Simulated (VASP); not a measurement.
Wanted: the native input for a VASP 6.6.1 run.

| Item | Value |
| --- | --- |
| Task | relaxation of cell and atoms |
| Functional | PBE |
| Potentials or basis | VASP PAW PBE potentials, release 64 (Al, As, Ga_d) |
| Cutoff | 600 eV |
| k mesh | 7 × 5 × 1 |
| Occupations | gaussian, width 0.05 eV |
| Spin | no spin polarisation |
| Further INCAR settings | ALGO = Normal; EDIFF = 1e-06; IBRION = 2; EDIFFG = -0.02; NSW = 40; ISIF = 3 |

The structure of AlGaAs2 (an interface model) lies in POSCAR:

```
AlGaAs2
1.0
    4.0396952780      0.0000000000      0.0000000000
    0.0000000000      5.7129918500      0.0000000000
    0.0000000000      0.0000000000     32.3193699944
Al As Ga
8 16 8
Direct
    0.0000000000      0.0000000000      0.0000000000
    0.5000000000      0.5000000000      0.0616049555
    0.0000000000      0.0000000000      0.1232099110
    0.5000000000      0.5000000000      0.1848148665
    0.0000000000      0.0000000000      0.2464198219
    0.5000000000      0.5000000000      0.3080247774
    0.0000000000      0.0000000000      0.3696297329
    0.5000000000      0.5000000000      0.4312346884
    0.0000000000      0.2500000000      0.0616049555
    0.5000000000      0.7500000000      0.0000000000
    0.0000000000      0.2500000000      0.1848148665
    0.5000000000      0.7500000000      0.1232099110
    0.0000000000      0.2500000000      0.3080247774
    0.5000000000      0.7500000000      0.2464198219
    0.0000000000      0.2500000000      0.4312346884
    0.5000000000      0.7500000000      0.3696297329
    0.0000000000      0.2500000000      0.5562346884
    0.5000000000      0.7500000000      0.4928396439
    0.0000000000      0.2500000000      0.6830247774
    0.5000000000      0.7500000000      0.6196297329
    0.0000000000      0.2500000000      0.8098148665
    0.5000000000      0.7500000000      0.7464198219
    0.0000000000      0.2500000000      0.9366049555
    0.5000000000      0.7500000000      0.8732099110
    0.0000000000      0.0000000000      0.4928396439
    0.5000000000      0.5000000000      0.5562346884
    0.0000000000      0.0000000000      0.6196297329
    0.5000000000      0.5000000000      0.6830247774
    0.0000000000      0.0000000000      0.7464198219
    0.5000000000      0.5000000000      0.8098148665
    0.0000000000      0.0000000000      0.8732099110
    0.5000000000      0.5000000000      0.9366049555
```

These files were run (other wordings do the same):

INCAR

```
SYSTEM = AlGaAs2
ALGO = Normal ; EDIFF = 1E-6
EDIFFG = -0.02 ; ENCUT = 600
GGA = PE ; IBRION = 2
ISIF = 3 ; ISMEAR = 0
KPAR = 8 ; LASPH = .TRUE.
LATTICE_CONSTRAINTS = .FALSE. .FALSE. .TRUE. ; LCHARG = .FALSE.
LREAL = .FALSE. ; LWAVE = .FALSE.
NELM = 80 ; NSW = 40
PREC = Accurate ; SIGMA = 0.05
```

KPOINTS

```
k-points
0
G
  7 5 1
  0 0 0
```

Potentials or basis: VASP PAW PBE potentials, release 64 (Al, As, Ga_d).

Run with:

```console
$ cat potpaw_PBE.64/Al/POTCAR potpaw_PBE.64/As/POTCAR potpaw_PBE.64/Ga_d/POTCAR > POTCAR
$ mpirun -np 8 vasp_std > vasp.out
```

It gave:

```yaml
Relaxed_volume: 23.49 Å³/atom
Relaxed_cell: a = 4.040 Å, b = 5.713 Å, c = 32.575 Å, α = 90.00°, β = 90.00°, γ = 90.00°
Space_group_after_relaxing_to_0.05_Å: Pmn2_1 (No. 31)
Energy_gained_by_relaxing: 2.3 meV/atom
Ionic_steps: 19
Pressure_after_relaxing: 0.4 GPa
Largest_force_after_relaxing: 0.011 eV/Å
Band_gap_on_the_k_mesh: 0.67 eV, direct
```

Run time: 74 min on 8 MPI ranks on Intel(R) Xeon(R) 6975P-C (Granite Rapids) (shared host), peak memory 1.6 GiB a rank.
